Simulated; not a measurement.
Input

```yaml
crystal:
  lattice:
    - [0.0, 1.6662802013, 1.6662802013]
    - [1.6662802013, 0.0, 1.6662802013]
    - [1.6662802013, 1.6662802013, 0.0]
  atoms:
    - { symbol: Co, position: [0.0, 0.0, 0.0] }
hamiltonian:
  xc: revpbe
  pseudopotentials:
    kind: paw
    paw:
      Co: "pseudopotentials/Co.paw"
basis:
  ecutwfc: 420
  fft_grid_basis: typed
kpoints:
  mp_grid: { grid: [17, 17, 17], shift: [0, 0, 0] }
magnetization:
  spin_polarized: false
scf:
  occupations: { method: fermi_dirac, width: 0.1 }
  lower_state_search: "off"
output:
  stress: true
```

Output

```
Engine: dft, x86_64-unknown-linux-gnu
Pseudopotentials: kind: paw
Pseudopotential: Co, paw, valence charge 17, recommended cutoff 420 eV (normal) 
Functional definition: revPBE
  parameter kappa = 1.245
  parameter beta = 0.06672455060314922
  exchange = pbe_x(kappa = kappa, mu = beta*pi^2/3)
  correlation = pbe_c(beta = beta)
Crystal: 1 atoms, lattice volume = 9.253 Å³
Basis set: ecut = 420 eV, 169 PW (Γ)
Bands: 13, of which v1, the nominal top of the filled ones, is band 9 counted from 1 (8 counted from 0)
Symmetry: 48 space group operations
Space group: Fm-3m (ITA 225), of the structure as read, at distance tolerance 2.1e-5 Å
k-points: 165 of 4913
Non-local potential: Co, projectors of the file, l = 0: 3, l = 1: 2, l = 2: 3, l = 3: 1
PAW form: soft (Blöchl's): semilocal exchange-correlation on the pseudo side does not see the compensation charge
PAW frozen core: Co, regenerated for the run's functional, and the local potential with it (the file was generated under x = pbe(κ = 0.804, μ = 0.2195149727645171), c = pbe(β = 0.06672455060314922))
PAW one-centre angular grid: Co, 590 points (default); XC on 64 Gauss nodes
Initial density: superposition of atomic densities (neutral atoms: chi_scale 0, normalization atom), corrected by the library's trained network
Initial wavefunctions: pseudopotential atomic-orbital guess
Functional: x = revpbe(κ = 1.245, μ = 0.2195149727645171), c = pbe(β = 0.06672455060314922)
SCF iter   1: F=—  HF=-5129.303604 eV  |F-HF|=—  |Δ(HF+E_count)|=         —  Δρ=4.07e-3  dr2=2.71e-4  ethr=1.77e-3  ⟨swp⟩=5.1  Hψ=10765  notcnv=0
SCF iter   2: F=—  HF=-5129.302997 eV  |F-HF|=—  |Δ(HF+E_count)|=   6.07e-4  Δρ=1.95e-3  dr2=6.06e-5  ethr=1.59e-6  ⟨swp⟩=2.2  Hψ=4779  notcnv=0
SCF iter   3: F=—  HF=-5129.302761 eV  |F-HF|=—  |Δ(HF+E_count)|=   2.36e-4  Δρ=1.02e-4  dr2=2.96e-7  ethr=3.56e-7  ⟨swp⟩=2.7  Hψ=3535  notcnv=0
iter 4 did not close the SCF: its close was put off for the readings that it lacked (scf_convergence_deferred on its scf_iter line)
SCF iter   4: F=-5129.302761 eV  HF=-5129.302761 eV  |F-HF|=1.60e-9  |Δ(HF+E_count)|=   6.83e-8  Δρ=2.18e-5  dr2=1.21e-8  ethr=1.74e-9  ⟨swp⟩=2.4  Hψ=3540  notcnv=0
iter 5 did not close the SCF: its close was put off for the readings that it lacked (scf_convergence_deferred on its scf_iter line)
SCF iter   5: F=-5129.302761 eV  HF=-5129.302761 eV  |F-HF|=5.05e-10  |Δ(HF+E_count)|=   4.79e-9  Δρ=6.23e-6  dr2=1.27e-9  ethr=7.12e-11  ⟨swp⟩=2.0  Hψ=2962  notcnv=0
SCF iter   6: F=-5129.302761 eV  HF=-5129.302761 eV  |F-HF|=1.46e-11  |Δ(HF+E_count)|=  2.47e-10  Δρ=1.31e-6  dr2=2.76e-11  ethr=7.45e-12  ⟨swp⟩=1.6  Hψ=6839  notcnv=0
SCF 1 converged in 6 iterations: F = -5129.302761 eV  dr2 = 2.76e-11
SCF converged after 6 iterations
Free energy (F): -5129.302761 eV
Harris-Foulkes:  -5129.302761 eV  (|F-HF|=1.46e-11)
Internal energy: -5129.239169 eV  (E = F + TS)
E sigma→0 (E₀):  -5129.270965 eV
Entropy (-TS):   -0.063593 eV (-63.593 meV/atom)
Fermi energy:    22.644416 eV
--- Per-component energies (eV) ---
  E_band       = -182.573632
  E_kinetic    = 459.607654
  E_local      = -2599.615893  (includes V_loc(G=0)·N_el)
  E_nonlocal   = 452.088233
  E_hartree    = 1100.852882
  E_xc         = -161.160852
  E_vxc        = -207.938359  (∫ρ·V_xc dr)
  E_paw        = -1518.330664  (= ΣΔE_a)
  E_vpaw       = -488.421064  (= ΣTr[D̂ρ^β])
  E_aug_tail   = 0.000053  (compensation charges beyond the density's cutoff)
  E_ewald      = -2862.647627
  E_core_change = -0.032954  (= ΣΔE_core)
  E_smearing   = -0.063593  (= −TS)
  E_closure    = 0.000000  (closes the sum)
  Σ components = -5129.302761   (vs F -5129.302761, Δ=0.00e0)
--- Stress (GPa, compression-positive) ---
       41.189399       0.000000       0.000000
        0.000000      41.189399      -0.000000
        0.000000       0.000000      41.189399
  P = ⅓ Tr σ = 41.1894 GPa (411.894 kbar)
```

Run time: the revPBE equation of state behind this took 1 s on 2 threads of Intel Xeon Platinum 8488C (Sapphire Rapids). The host was shared with other jobs. The program was a development build.
